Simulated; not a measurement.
A relaxed cell of VSnTe3 is given with its symmetry left out. The cell was found from a proposed guess, not taken from experiment.

The calculation used DFT PBE, scalar-relativistic, plane waves, PAW. Cutoff 420 eV, Γ-centred mesh, Gaussian smearing, collinear spin.

```cif
data_structure
_symmetry_space_group_name_H-M 'P 1'
_symmetry_Int_Tables_number 1
_cell_length_a 8.2698
_cell_length_b 8.2698
_cell_length_c 8.2698
_cell_angle_alpha 51.352
_cell_angle_beta 51.352
_cell_angle_gamma 51.352
_cell_volume 318.46
loop_
_atom_site_label
_atom_site_type_symbol
_atom_site_fract_x
_atom_site_fract_y
_atom_site_fract_z
_atom_site_occupancy
V1 V 0.66528 0.66528 0.66528 1
V2 V 0.33472 0.33472 0.33472 1
Sn1 Sn 0.93476 0.93476 0.93476 1
Sn2 Sn 0.06524 0.06524 0.06524 1
Te1 Te 0.30995 0.52732 0.92177 1
Te2 Te 0.52732 0.92177 0.30995 1
Te3 Te 0.92177 0.30995 0.52732 1
Te4 Te 0.69005 0.47268 0.07823 1
Te5 Te 0.47268 0.07823 0.69005 1
Te6 Te 0.07823 0.69005 0.47268 1
```

The zero of energy is the elements' standard structures at the same level; no fitted shifts are applied. The references include grey tin.

(1) What space group does it have?

(2) How far does it lie from the elements in energy?

(3) Is it a metal?

(4) Which magnetic moments does it keep?

Answers

(1) R-3 (No. 148). Conventional cell: a = 7.166 Å, c = 21.481 Å. V is surrounded by 6 Te at 2.80–2.81 Å; Sn is surrounded by 1 Sn at 2.80 Å and 3 Te at 2.82 Å; Te has 2 V at 2.80–2.81 Å and 1 Sn at 2.82 Å.

(2) −0.15 eV/atom.

(3) Yes, bands cross the Fermi level on the 6×6×6 mesh.

(4) 0.40 μB per atom net, the space between the atoms included; by site: V 1.9 (×2) μB.

The last run used collinear spin, a 6×6×6 mesh for its 10-atom cell and Gaussian smearing of 0.10 eV. No dispersion correction is applied, so the spacing and binding between layers, chains or molecules are poorly described. Spin–orbit coupling, which can matter for Te, is left out. The reference form of Te is held partly by dispersion forces, which this level lacks. Another magnetic order may lie lower. Symmetry constrained the relaxation, so the result can be a saddle point. Another cell of the same search, in P3m1, lies 81 meV/atom lower, so this cell isn't the stable form at this level.

Time and hardware: 3 of the runs behind this (PBE cell relaxation; inputs of 5 to 10 atoms) took 77 s to 11 min of wall time each, on one thread of Intel Xeon 6975P-C (Granite Rapids). Launch command: `dft run input.yaml --threads 1 --pin off --max-ram 2560MiB --backend cpu --events-out ev --progress --plain --runs-dir out`. The hosts were shared, so the times are rough. The program was a development build.
